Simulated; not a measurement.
# Relaxation: YbHF$_{2}$

Launch command:

```bash
dft run input.yaml --threads 2 --pin off --max-ram 4096MiB --backend cpu --events-out ev --progress --plain --runs-dir out
```

input.yaml:

```yaml
crystal:
  lattice:
    - [6.089143, 0.106924, 0.050839]
    - [0.065211, 3.874047, 0.140604]
    - [-1.429085, 0.132571, 4.111815]
  atoms:
    - { symbol: F, position: [0.567373, 0.753569, 0.752402] }
    - { symbol: F, position: [0.430844, 0.247146, 0.253424] }
    - { symbol: Yb, position: [0.1905, 0.747759, 0.333418] }
    - { symbol: Yb, position: [0.809073, 0.244686, 0.671668] }
    - { symbol: F, position: [0.052772, 0.755817, 0.771781] }
    - { symbol: F, position: [0.949003, 0.251324, 0.232685] }
    - { symbol: H, position: [0.577951, 0.754272, 0.98496] }
    - { symbol: H, position: [0.419669, 0.246043, 0.015784] }
kpoints:
  mp_grid: { grid: [3, 5, 5], shift: [0.5, 0.5, 0.0] }
magnetization:
  spin_polarized: true
scf:
  occupations: { method: fermi_dirac }
  lower_state_search: "off"
hamiltonian:
  pseudopotentials: { kind: paw }
  xc: pbe
basis:
  ecutwfc: 420
  fft_grid_basis: typed
relax:
  max_steps: 40
  cell: { p_target: 20.0 }
  f_tol: 0.03
output:
  forces: true
  stress: true
  eigenvalues: true
  bader: false
  populations: true
  elf: true
  write_potential: true
  volumetric_format: npy
  dos:
    e_range: [-12, 8]
    de: 0.05
    projected: { site_lists: { F: [F], H: [H], Yb: [Yb] } }
  write_density: true
checkpoint:
  read: saved_state
```

Origin of the cell: a cell with some sites substituted, so it need not be a known compound.

The smearing width isn't typed, so it takes its default of 0.1 eV.

The saved state is a converged single point of the same cell.

Steps («new basis» is an SCF on plane waves selected anew at the same cell):

```
step  ΔH (meV/atom)  max force component (eV/Å)  P (GPa)  volume (Å³)  SCF iterations   step was
   1            0.0                       2.472    11.84        97.11              11   accepted
   2         -135.3                       2.559    22.57        86.34              16   accepted
   3         -307.2                       1.880    25.64        81.67              20   accepted
   4         -485.1                       2.012    24.10        80.76              17   accepted
   5         -652.2                       2.295    22.21        81.12              16   accepted
   6         -779.4                       0.960    22.94        81.79              17   accepted
   7         -827.2                       0.182    19.60        82.28              14   accepted
   8         -854.0                       0.328    21.51        78.76              16   accepted
   9         -859.1                       0.890    23.03        76.43              16   accepted
  10         -874.7                       0.174    20.77        77.10              13   accepted
  11         -874.2                       0.239    20.03        76.62              16   rejected
  12         -875.3                       0.038    19.95        77.21              23   accepted
  13         -875.3                       0.035    19.98        77.29              14   accepted
  14         -874.6                       0.131    20.17        77.85              19   rejected
  15         -875.3                       0.007    19.99        77.54              23   accepted
  16         -875.0                       0.048    19.97        77.88              18   rejected
  17         -875.3                       0.014    20.02        77.63              22   accepted
  18         -875.2                       0.037    19.99        77.78              15   rejected
  19         -875.3                       0.002    19.99        77.66              21   accepted
  20         -881.0                       0.004    20.62        77.66              14  new basis
  21         -881.7                       0.009    20.45        77.64              11   accepted
  22         -882.2                       0.006    20.12        77.66              12   accepted
  23         -882.3                       0.008    20.00        77.62              11   accepted
  24         -882.4                       0.008    20.01        77.62              12  new basis
  25         -882.4                       0.002    19.99        77.61               9   accepted
  26         -882.4                       0.002    19.99        77.61              10  new basis
```

Step 1, with forces in eV/Å:

```xyz
8
Lattice="6.089 0.107 0.051 0.065 3.874 0.141 -1.429 0.133 4.112" Properties=species:S:1:pos:R:3:forces:R:3 pbc="T T T" step=1
F     2.429    3.080    3.229    1.339   -0.325   -2.425
F     2.277    1.037    1.099   -1.234    0.278    2.211
Yb    0.732    2.961    1.486    0.309   -0.259    0.528
Yb    3.983    1.123    2.837   -0.334    0.431   -0.546
F    -0.732    3.036    3.282   -0.525   -0.346    0.062
F     5.462    1.106    1.040    0.510    0.208   -0.047
H     2.161    3.114    4.185   -0.773    0.252    2.472
H     2.549    1.000    0.121    0.708   -0.239   -2.255
```

Step 2, with forces in eV/Å:

```xyz
8
Lattice="5.809 0.071 0.028 0.040 3.773 0.143 -1.378 0.146 3.939" Properties=species:S:1:pos:R:3:forces:R:3 pbc="T T T" step=2
F     2.396    2.964    3.116    1.470   -0.549   -2.233
F     2.065    1.021    1.017   -1.399    0.517    2.212
Yb    0.713    2.866    1.507    0.345    0.011    0.521
Yb    3.748    1.113    2.622   -0.325    0.113   -0.519
F    -0.809    2.934    3.180   -0.105   -0.173    0.013
F     5.276    1.071    0.948    0.052    0.058   -0.012
H     2.015    3.076    4.076   -0.965    0.597    2.559
H     2.445    0.918    0.037    0.927   -0.575   -2.542
```

Step 3, with forces in eV/Å:

```xyz
8
Lattice="5.715 0.018 -0.050 0.004 3.744 0.155 -1.410 0.176 3.837" Properties=species:S:1:pos:R:3:forces:R:3 pbc="T T T" step=3
F     2.431    2.876    3.003    0.890   -0.819   -1.733
F     1.875    1.054    0.967   -0.953    0.921    1.871
Yb    0.681    2.850    1.547    0.656    0.413    0.643
Yb    3.619    1.093    2.416   -0.608   -0.500   -0.642
F    -0.918    2.905    3.127    0.653    0.205   -0.210
F     5.213    1.037    0.834   -0.636   -0.211    0.213
H     1.875    3.176    4.065   -1.255    1.474    1.739
H     2.423    0.766   -0.130    1.253   -1.483   -1.880
```

Step 4, with forces in eV/Å:

```xyz
8
Lattice="5.745 -0.025 -0.116 -0.024 3.736 0.172 -1.463 0.206 3.802" Properties=species:S:1:pos:R:3:forces:R:3 pbc="T T T" step=4
F     2.473    2.816    2.925    0.146   -0.471   -1.159
F     1.783    1.093    0.965   -0.249    0.608    1.190
Yb    0.663    2.862    1.579    0.585    0.609    0.705
Yb    3.585    1.066    2.303   -0.534   -0.807   -0.720
F    -0.986    2.909    3.112    1.098    0.390   -0.323
F     5.224    1.007    0.767   -0.987   -0.343    0.340
H     1.745    3.323    4.086   -1.515    2.012    0.746
H     2.502    0.594   -0.246    1.456   -1.997   -0.780
```

Step 5, with forces in eV/Å:

```xyz
8
Lattice="5.817 -0.057 -0.169 -0.045 3.733 0.186 -1.517 0.230 3.791" Properties=species:S:1:pos:R:3:forces:R:3 pbc="T T T" step=5
F     2.512    2.778    2.869   -0.415   -0.045   -0.534
F     1.742    1.124    0.974    0.320    0.151    0.487
Yb    0.655    2.880    1.601    0.215    0.599    0.611
Yb    3.592    1.041    2.232   -0.177   -0.816   -0.634
F    -1.027    2.923    3.106    1.159    0.428   -0.316
F     5.261    0.981    0.724   -1.007   -0.370    0.343
H     1.616    3.487    4.095   -1.601    2.295   -0.479
H     2.630    0.417   -0.310    1.507   -2.241    0.523
```

Step 6, with forces in eV/Å:

```xyz
8
Lattice="5.904 -0.084 -0.214 -0.062 3.728 0.199 -1.568 0.251 3.785" Properties=species:S:1:pos:R:3:forces:R:3 pbc="T T T" step=6
F     2.538    2.754    2.828   -0.623    0.211   -0.138
F     1.733    1.141    0.980    0.571   -0.161    0.072
Yb    0.648    2.891    1.616   -0.226    0.453    0.345
Yb    3.618    1.019    2.181    0.240   -0.631   -0.373
F    -1.050    2.940    3.100    0.960    0.374   -0.237
F     5.304    0.952    0.693   -0.827   -0.325    0.264
H     1.488    3.651    4.065   -0.133    0.029   -0.032
H     2.775    0.241   -0.318    0.038    0.052    0.099
```

Step 7, with forces in eV/Å:

```xyz
8
Lattice="6.133 -0.179 -0.338 -0.123 3.696 0.228 -1.708 0.307 3.743" Properties=species:S:1:pos:R:3:forces:R:3 pbc="T T T" step=7
F     2.540    2.733    2.715   -0.018   -0.005    0.037
F     1.757    1.094    0.944    0.033   -0.010   -0.061
Yb    0.572    2.843    1.629    0.139    0.134    0.182
Yb    3.724    0.985    2.025   -0.149   -0.154   -0.173
F    -1.131    3.013    3.065    0.107    0.078    0.063
F     5.424    0.809    0.589   -0.091   -0.069   -0.073
H     1.369    3.592    3.951    0.009   -0.111    0.071
H     2.909    0.231   -0.326   -0.030    0.135   -0.046
```

Step 9, with forces in eV/Å:

```xyz
8
Lattice="6.486 -0.350 -0.590 -0.231 3.585 0.200 -1.963 0.327 3.488" Properties=species:S:1:pos:R:3:forces:R:3 pbc="T T T" step=9
F     2.598    2.569    2.393   -0.222    0.073    0.119
F     1.685    0.995    0.715    0.184   -0.087   -0.080
Yb    0.466    2.698    1.603    0.004   -0.266   -0.060
Yb    3.816    0.862    1.506    0.028    0.304    0.107
F    -1.395    3.007    2.823   -0.396   -0.235    0.151
F     5.679    0.551    0.289    0.377    0.251   -0.174
H     1.147    3.397    3.534    0.260   -0.890    0.549
H     3.119    0.176   -0.414   -0.236    0.850   -0.612
```

Step 10, with forces in eV/Å:

```xyz
8
Lattice="6.495 -0.216 -0.595 -0.147 3.627 0.171 -1.965 0.267 3.466" Properties=species:S:1:pos:R:3:forces:R:3 pbc="T T T" step=10
F     2.646    2.671    2.376    0.025    0.028    0.015
F     1.725    1.005    0.683   -0.023   -0.023   -0.012
Yb    0.530    2.722    1.571    0.174   -0.014    0.059
Yb    3.842    0.954    1.487   -0.174    0.020   -0.056
F    -1.396    2.965    2.759   -0.047   -0.045    0.006
F     5.769    0.710    0.300    0.038    0.045   -0.012
H     1.132    3.437    3.555    0.041   -0.061   -0.010
H     3.238    0.254   -0.504   -0.035    0.050    0.010
```

Step 12, with forces in eV/Å:

```xyz
8
Lattice="6.527 -0.217 -0.584 -0.147 3.640 0.177 -1.964 0.275 3.440" Properties=species:S:1:pos:R:3:forces:R:3 pbc="T T T" step=12
F     2.666    2.687    2.379   -0.002    0.012   -0.011
F     1.736    1.012    0.670    0.005   -0.012    0.008
Yb    0.549    2.732    1.575    0.013   -0.006   -0.011
Yb    3.853    0.967    1.473   -0.015    0.007    0.013
F    -1.411    2.977    2.735   -0.010   -0.014   -0.002
F     5.813    0.722    0.313    0.010    0.014    0.001
H     1.159    3.451    3.539    0.010   -0.038    0.019
H     3.244    0.251   -0.493   -0.011    0.037   -0.017
```

Step 13, with forces in eV/Å:

```xyz
8
Lattice="6.523 -0.204 -0.603 -0.139 3.641 0.170 -1.976 0.265 3.449" Properties=species:S:1:pos:R:3:forces:R:3 pbc="T T T" step=13
F     2.667    2.697    2.361    0.009   -0.002   -0.013
F     1.728    1.006    0.670   -0.007    0.001    0.011
Yb    0.548    2.733    1.566    0.024   -0.008   -0.009
Yb    3.848    0.971    1.465   -0.026    0.008    0.010
F    -1.408    2.968    2.732   -0.009   -0.007    0.009
F     5.804    0.736    0.299    0.009    0.007   -0.010
H     1.155    3.445    3.530    0.010   -0.035    0.017
H     3.241    0.259   -0.500   -0.011    0.035   -0.016
```

Step 20, with forces in eV/Å:

```xyz
8
Lattice="6.490 -0.165 -0.672 -0.116 3.651 0.143 -2.014 0.226 3.495" Properties=species:S:1:pos:R:3:forces:R:3 pbc="T T T" step=20
F     2.662    2.725    2.298   -0.004    0.000    0.001
F     1.686    0.989    0.682    0.003    0.000   -0.001
Yb    0.537    2.736    1.538    0.001   -0.001   -0.004
Yb    3.810    0.978    1.442   -0.001    0.001    0.004
F    -1.393    2.942    2.742    0.000    0.000    0.001
F     5.740    0.772    0.238    0.000    0.000   -0.001
H     1.137    3.426    3.505    0.001   -0.002    0.001
H     3.211    0.288   -0.525   -0.001    0.002   -0.001
```

Step 21, with forces in eV/Å:

```xyz
8
Lattice="6.511 -0.171 -0.686 -0.120 3.648 0.146 -2.028 0.232 3.492" Properties=species:S:1:pos:R:3:forces:R:3 pbc="T T T" step=21
F     2.662    2.723    2.291   -0.004   -0.003    0.000
F     1.688    0.987    0.676    0.004    0.003    0.000
Yb    0.532    2.733    1.537   -0.003   -0.007    0.009
Yb    3.817    0.978    1.429    0.003    0.007   -0.009
F    -1.408    2.944    2.739   -0.002    0.001    0.002
F     5.757    0.767    0.228    0.002   -0.001   -0.002
H     1.131    3.425    3.499   -0.002   -0.007    0.003
H     3.219    0.285   -0.533    0.003    0.007   -0.003
```

Step 22, with forces in eV/Å:

```xyz
8
Lattice="6.537 -0.178 -0.713 -0.125 3.643 0.148 -2.053 0.236 3.495" Properties=species:S:1:pos:R:3:forces:R:3 pbc="T T T" step=22
F     2.660    2.720    2.277    0.001    0.001   -0.002
F     1.687    0.983    0.668   -0.001   -0.001    0.002
Yb    0.523    2.725    1.537    0.002   -0.001    0.000
Yb    3.824    0.977    1.408   -0.002    0.001    0.000
F    -1.429    2.944    2.740   -0.003   -0.002    0.002
F     5.776    0.758    0.205    0.003    0.002   -0.002
H     1.116    3.419    3.491    0.001   -0.004    0.006
H     3.231    0.284   -0.546   -0.001    0.004   -0.006
```

Step 26, with forces in eV/Å:

```xyz
8
Lattice="6.557 -0.180 -0.730 -0.126 3.639 0.151 -2.069 0.239 3.493" Properties=species:S:1:pos:R:3:forces:R:3 pbc="T T T" step=26
F     2.661    2.719    2.266    0.000    0.000    0.000
F     1.688    0.980    0.662    0.000    0.000    0.000
Yb    0.518    2.721    1.537    0.001    0.000    0.001
Yb    3.831    0.979    1.392   -0.001    0.000   -0.001
F    -1.443    2.944    2.738    0.000    0.000    0.000
F     5.792    0.756    0.191    0.000    0.000    0.000
H     1.109    3.416    3.484    0.000    0.002   -0.001
H     3.240    0.283   -0.556    0.000   -0.002    0.001
```

| Quantity | Value |
| --- | --- |
| Enthalpy lowered by | 882.4 meV/atom |
| Volume change | -20.08 % |
| Final pressure | 19.99 GPa |
| Relaxation steps listed | 26 |

Caveats: f shells without a U or exact exchange are poorly placed; no spin-orbit coupling, though heavy elements are present; spin is on but no moment was typed; the k mesh is coarse if the cell is a metal.

It ran for 7.8 min on 2 threads of Arm Neoverse V2, with other jobs on the host, peak memory 0.5 GiB, from a saved density.
